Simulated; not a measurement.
MoSe2 in the 3R-MoS2 structure, relaxed with r2SCAN+rVV10. The symmetry is R3m (No. 160, trigonal); conventional cell a = 3.308 Å, c = 19.599 Å, 20.64 Å³ an atom. Around Mo lie 6 Se at 2.53 Å; around Se lie 3 Mo at 2.53 Å.

The axes x, y and z are those of this cell:
```
CELL_PARAMETERS angstrom
1.65416 0.95503 6.53312
-1.65416 0.95503 6.53312
0.00000 -1.91005 6.53312
ATOMIC_POSITIONS crystal
Mo 0.99998 0.99998 0.99998
Se 0.41783 0.41783 0.41783
Se 0.24886 0.24886 0.24886
```

Unstrained: With PBE the valence top lies at T and the conduction bottom at Γ–S₀ (0.55 of the way from Γ), 0.904 eV higher; the smallest vertical gap, at k = (-0.163, 0.163, -1/2), is 1.460 eV. With r2SCAN the valence top lies at T and the conduction bottom at Γ–S₀ (0.55 of the way from Γ), 1.020 eV higher; the smallest vertical gap, at k = (-0.163, 0.163, -1/2), is 1.553 eV. With HSE06 the valence top lies at T and the conduction bottom at Γ–S₀ (0.55 of the way from Γ), 1.408 eV higher; the smallest vertical gap, at k = (1/6, -1/2, -1/6), is 1.896 eV. Meshes: PBE 10×10×10, r2SCAN 10×10×10, HSE06 6×6×6. Strains are changes of length per length, and xy shears are angles. After each strain the atoms were relaxed again with r2SCAN+rVV10 within the symmetry that the strain leaves, so tilts or polar shifts that break it weren't tested; points keep the names that they have in the unstrained zone. (Calculated; spin-unpolarised; the phase may be known or hypothetical.)

(1) Apply isotropic +4.0 % on every length. How far does the gap move, against the unstrained cell?

(2) Apply xy shear, engineering strain (angle) +3.0 %. How far does the gap move, against the unstrained cell?

(3) Apply uniaxial +3.0 % along x, other directions held. How far does the gap move, against the unstrained cell?

(4) Estimate what uniaxial -5.0 % along z, other directions held does to the gap.

(5) Estimate what isotropic -4.0 % on every length does to the gap.

(6) Order the strained cells by their HSE06 gap, smallest first.
A. isotropic -4.0 % on every length
B. isotropic +4.0 % on every length
C. xy shear, engineering strain (angle) +3.0 %
D. uniaxial -5.0 % along z, other directions held
E. uniaxial +3.0 % along x, other directions held

## Answers

(1) PBE: the gap goes from 0.904 to 0.551 eV (-0.353 eV); the edges go from T → Γ–S₀ (0.55) to T → (1/6, 1/2, -1/6). r2SCAN: the gap goes from 1.020 to 0.602 eV (-0.418 eV); the edges go from T → Γ–S₀ (0.55) to T → (1/6, 1/2, -1/6). HSE06: the gap goes from 1.408 to 0.937 eV (-0.471 eV); the edges go from T → Γ–S₀ (0.55) to T → (1/6, 1/2, -1/6).

(2) PBE: the gap goes from 0.904 to 0.898 eV (-0.006 eV); the edges go from T → Γ–S₀ (0.55) to T → (0, 0.190, -0.185). r2SCAN: the gap goes from 1.020 to 1.012 eV (-0.008 eV); the edges go from T → Γ–S₀ (0.55) to T → (0, 0.190, -0.185). HSE06: the gap goes from 1.408 to 1.402 eV (-0.006 eV); the edges go from T → Γ–S₀ (0.55) to T → (0, 0.190, -0.185).

(3) PBE: the gap goes from 0.904 to 0.808 eV (-0.096 eV); the edges go from T → Γ–S₀ (0.55) to T → (0.083, -0.260, 0.409). r2SCAN: the gap goes from 1.020 to 0.868 eV (-0.152 eV); the edges go from T → Γ–S₀ (0.55) to T → (0.083, -0.260, 0.409). HSE06: the gap goes from 1.408 to 1.227 eV (-0.181 eV); the edges go from T → Γ–S₀ (0.55) to T → (0.083, -0.260, 0.409).

(4) PBE: the gap goes from 0.904 to 0.659 eV (-0.245 eV); the edges go from T → Γ–S₀ (0.55) to T → Γ–S₀ (0.56). r2SCAN: the gap goes from 1.020 to 0.766 eV (-0.254 eV); the edges go from T → Γ–S₀ (0.55) to T → Γ–S₀ (0.56). HSE06: the gap goes from 1.408 to 1.121 eV (-0.287 eV); the edges go from T → Γ–S₀ (0.55) to T → Γ–S₀ (0.56).

(5) PBE: the gap goes from 0.904 to 0.707 eV (-0.197 eV); the edges go from T → Γ–S₀ (0.55) to T → Γ–S₀ (0.57). r2SCAN: the gap goes from 1.020 to 0.831 eV (-0.189 eV); the edges go from T → Γ–S₀ (0.55) to T → Γ–S₀ (0.57). HSE06: the gap goes from 1.408 to 1.168 eV (-0.240 eV); the edges go from T → Γ–S₀ (0.55) to T → Γ–S₀ (0.57).

(6) B (0.94 eV), D (1.12 eV), A (1.17 eV), E (1.23 eV), C (1.40 eV).

Spin-orbit coupling is left out.

Where an edge lies off the special points, it is a point of the mesh or the k point where a search put PBE's edge or least direct gap, reused for the other functionals, whose own edges may lie a little apart.

Coordinates of k points refer to the reciprocal vectors of the primitive cell of the runs.

Wall time of the runs with 3 atoms in the input: PBE single point (6 runs), 1.7 to 6.7 s each; r2SCAN single point (6 runs), 3.2 to 15 s each; HSE06 single point (6 runs), 57 s to 1.7 min each. They ran on 4 threads of AMD EPYC 9R45 (Zen 5). Launch command: `dft run input.yaml --threads 4 --pin off --max-ram 4608MiB --backend cpu --events-out ev --progress --plain --runs-dir out`. The times give a sense of scale, and aren't a controlled comparison. The hosts were shared, and the program was a development build.
